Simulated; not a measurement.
# LuB2Ru3: the cost of one run

Method: DFT PBE, plane waves, PAW, scalar-relativistic, no spin polarisation.

### Step 1. The system as given

The cell holds 12 atoms (B4Lu2Ru6): a = 5.507 Å, b = 6.279 Å, c = 6.050 Å, α = 60.95°, β = 90.77°, γ = 64.33°.

As a file:

```cif
data_structure
_symmetry_space_group_name_H-M 'P 1'
_symmetry_Int_Tables_number 1
_cell_length_a 5.5073
_cell_length_b 6.2795
_cell_length_c 6.0495
_cell_angle_alpha 60.947
_cell_angle_beta 90.774
_cell_angle_gamma 64.330
_cell_volume 158.04
loop_
_atom_site_label
_atom_site_type_symbol
_atom_site_fract_x
_atom_site_fract_y
_atom_site_fract_z
_atom_site_occupancy
Ru1 Ru 0.49952 0.50141 0.00125 1
Ru2 Ru 0.49668 0.50585 0.49558 1
Ru3 Ru 0.49763 0.00123 0.25460 1
Ru4 Ru 0.50229 0.99954 0.75581 1
Ru5 Ru 0.99759 0.49987 0.00130 1
Ru6 Ru 0.99346 0.49826 0.50402 1
Lu1 Lu 0.00274 0.00463 0.99482 1
Lu2 Lu 0.99447 0.00654 0.49306 1
B1 B 0.33525 0.32793 0.33680 1
B2 B 0.32955 0.33957 0.82671 1
B3 B 0.66350 0.66354 0.16231 1
B4 B 0.66484 0.66491 0.66918 1
```

### Step 2. Molecular dynamics

The input, input.yaml:

```yaml
crystal:
  lattice:
    - [2.749752, 4.77154, -0.037011]
    - [-2.759337, 4.753376, 3.037009]
    - [-0.054774, -0.015773, 6.049262]
  atoms:
    - { symbol: Ru, position: [0.499522, 0.50141, 0.001247] }
    - { symbol: Ru, position: [0.496682, 0.505852, 0.495584] }
    - { symbol: Ru, position: [0.497632, 0.001234, 0.254596] }
    - { symbol: Ru, position: [0.502294, 0.999542, 0.755812] }
    - { symbol: Ru, position: [0.997593, 0.499874, 0.001302] }
    - { symbol: Ru, position: [0.993462, 0.498256, 0.504025] }
    - { symbol: Lu, position: [0.002742, 0.004628, 0.994822] }
    - { symbol: Lu, position: [0.994468, 0.006539, 0.493064] }
    - { symbol: B, position: [0.335246, 0.32793, 0.336799] }
    - { symbol: B, position: [0.329549, 0.339565, 0.826715] }
    - { symbol: B, position: [0.663496, 0.663541, 0.162308] }
    - { symbol: B, position: [0.664836, 0.664911, 0.669178] }
kpoints:
  mp_grid: { grid: [3, 3, 3] }
magnetization:
  spin_polarized: false
scf:
  occupations: { method: fermi_dirac, width: 0.05 }
hamiltonian:
  pseudopotentials: { kind: paw }
  xc: pbe
basis:
  ecutwfc: 420
md:
  timestep: 1.5
  n_steps: 30
  ensemble: nvt_nose_hoover
  temperature: 100.0
  initial_velocities: maxwell_boltzmann
  seed: 164093
```

The run is started by

```bash
> dft run input.yaml --threads 2 --pin off --max-ram 2560MiB --backend cpu --events-out ev --progress --plain --runs-dir out
```

**Question.** How long does this run take on 2 threads of Arm Neoverse N1, shared host, and how much memory does it need?

About 7.9 min, with a peak of 0.68 GiB.
